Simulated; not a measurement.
Theory: DFT PBE, scalar-relativistic, plane waves, PAW. Settings: cutoff 420 eV, Γ-centred meshes spaced at most about 0.3 Å⁻¹, and about 0.25 Å⁻¹ or finer for metals (2π included), Gaussian smearing. No spin polarisation.

Temperature and zero-point effects are left out.

Two forms of MgZn3Te4 were relaxed alike.

A.

```cif
data_structure
_symmetry_space_group_name_H-M 'P-43m'
_symmetry_Int_Tables_number 215
_cell_length_a 6.2646
_cell_length_b 6.2646
_cell_length_c 6.2646
_cell_angle_alpha 90.000
_cell_angle_beta 90.000
_cell_angle_gamma 90.000
_cell_volume 245.85
loop_
_atom_site_label
_atom_site_type_symbol
_atom_site_symmetry_multiplicity
_atom_site_Wyckoff_symbol
_atom_site_fract_x
_atom_site_fract_y
_atom_site_fract_z
_atom_site_occupancy
Mg1 Mg 1 a 0.00000 0.00000 0.00000 1
Zn1 Zn 3 c 0.00000 0.50000 0.50000 1
Te1 Te 4 e 0.25674 0.25674 0.74326 1
```

B.

```cif
data_structure
_symmetry_space_group_name_H-M 'P4/mmm'
_symmetry_Int_Tables_number 123
_cell_length_a 4.1175
_cell_length_b 4.1175
_cell_length_c 11.6876
_cell_angle_alpha 90.000
_cell_angle_beta 90.000
_cell_angle_gamma 90.000
_cell_volume 198.15
loop_
_atom_site_label
_atom_site_type_symbol
_atom_site_symmetry_multiplicity
_atom_site_Wyckoff_symbol
_atom_site_fract_x
_atom_site_fract_y
_atom_site_fract_z
_atom_site_occupancy
Mg1 Mg 1 c 0.50000 0.50000 0.00000 1
Zn1 Zn 2 g 0.00000 0.00000 0.74638 1
Zn2 Zn 1 d 0.50000 0.50000 0.50000 1
Te1 Te 1 a 0.00000 0.00000 0.00000 1
Te2 Te 2 h 0.50000 0.50000 0.25602 1
Te3 Te 1 b 0.00000 0.00000 0.50000 1
```

Question: Which is lower in energy, and by how much?

Answer: A is lower, by 245 meV/atom. A has Mg and Zn ordered on zinc blende sites, space group P-43m (No. 215), 30.7 Å³/atom and a gap of 1.24 eV on its mesh; B has Mg and Zn ordered on rock salt sites, space group P4/mmm (No. 123), 24.8 Å³/atom and no gap. Counting Te atoms around Mg and Zn (those within 1.25 times the shortest such distance or 1.15 times the sum of covalent radii, 1.27 where that leaves under three), A has Mg 4, Zn 4 and B has Mg 6, Zn 6. The lower one is the more open, so pressure narrows the difference. In A, Mg has 4 Te at 2.79 Å; Zn is surrounded by 4 Te at 2.69 Å; Te is surrounded by 3 Zn at 2.69 Å and 1 Mg at 2.79 Å. In B, Mg has 6 Te at 2.91–2.99 Å; around Zn on a site of symmetry 4mm lie 6 Te at 2.88–2.96 Å; Te on a site of symmetry 4/mmm has 4 Mg at 2.91 Å and 2 Zn at 2.96 Å; 3 more sites not described. Both come from invented guesses. Shaken at random and relaxed again, A came back. Checks on A: no imaginary mode at Γ (other wave vectors untested).

These runs have no spin–orbit coupling, which can matter for Te. Kohn–Sham gaps at this level usually fall short of measured ones. The missing spin–orbit coupling can work the other way here. Cells without such a test can be saddle points.
